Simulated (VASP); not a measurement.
Input of a VASP 6.6.1 run:

File POSCAR:

```
Cl
1.0
   10.0000000000      0.0000000000      0.0000000000
    0.0000000000     10.5000000000      0.0000000000
    0.0000000000      0.0000000000     11.0000000000
Cl
2
Direct
    0.5000000000      0.5000000000      0.4099900000
    0.5000000000      0.5000000000      0.5900100000
```

Contents of INCAR.step1:

```
PREC     = Accurate       # precision mode
ENCUT    = 520            # plane-wave cutoff, eV
EDIFF    = 1E-5           # SCF threshold, eV
ISMEAR   = 0              # smearing method
SIGMA    = 0.02           # smearing width, eV
LREAL    = False          # projectors in reciprocal space
LASPH    = True           # aspherical terms in the spheres
NELM     = 60             # most SCF steps
ALGO     = Normal         # electronic algorithm
ISIF     = 2              # what is computed and relaxed
LWAVE    = True           # write WAVECAR
LCHARG   = False          # write CHGCAR
GGA      = PE             # functional
```

File INCAR.step2:

```
PREC     = Accurate       # precision mode
ENCUT    = 520            # plane-wave cutoff, eV
EDIFF    = 1E-6           # SCF threshold, eV
ISMEAR   = 0              # smearing method
SIGMA    = 0.02           # smearing width, eV
LREAL    = False          # projectors in reciprocal space
LASPH    = True           # aspherical terms in the spheres
NELM     = 60             # most SCF steps
ALGO     = Normal         # electronic algorithm
ISIF     = 2              # what is computed and relaxed
LWAVE    = False          # write WAVECAR
LCHARG   = False          # write CHGCAR
GGA      = PE             # functional
LHFCALC  = True           # exact exchange
HFSCREEN = 0.2            # screening, 1/A
PRECFOCK = Fast         
ISTART   = 1
```

File KPOINTS:

```
regular mesh
0
Gamma
  1 1 1
```

Potentials or basis: VASP PAW PBE potentials, release 64 (Cl).

Run with:

```console
$ cat potpaw_PBE.64/Cl/POTCAR > POTCAR
$ cp INCAR.step1 INCAR
$ mpirun -np 1 vasp_std > vasp.out
$ cp INCAR.step2 INCAR
$ mpirun -np 1 vasp_std > vasp.out
```

Task: Predict the gap between the frontier levels.

Result: 4.87 eV.

Task: What does it give for the largest force?

Result: 0.293 eV/Å.

Forces in eV/Å, atoms in the order of the input:
```
Cl   0.000  0.000  0.293
Cl   0.000  0.000 -0.293
```

Caveat: the PAW data sets were made with another functional, which shifts forces and pressure a little.

Time and hardware: the HSE06 single point behind this (2 atoms in its input) needed 7.4 min of wall time on one MPI rank of Intel Xeon Platinum 8375C (Ice Lake). The host was shared with other jobs.
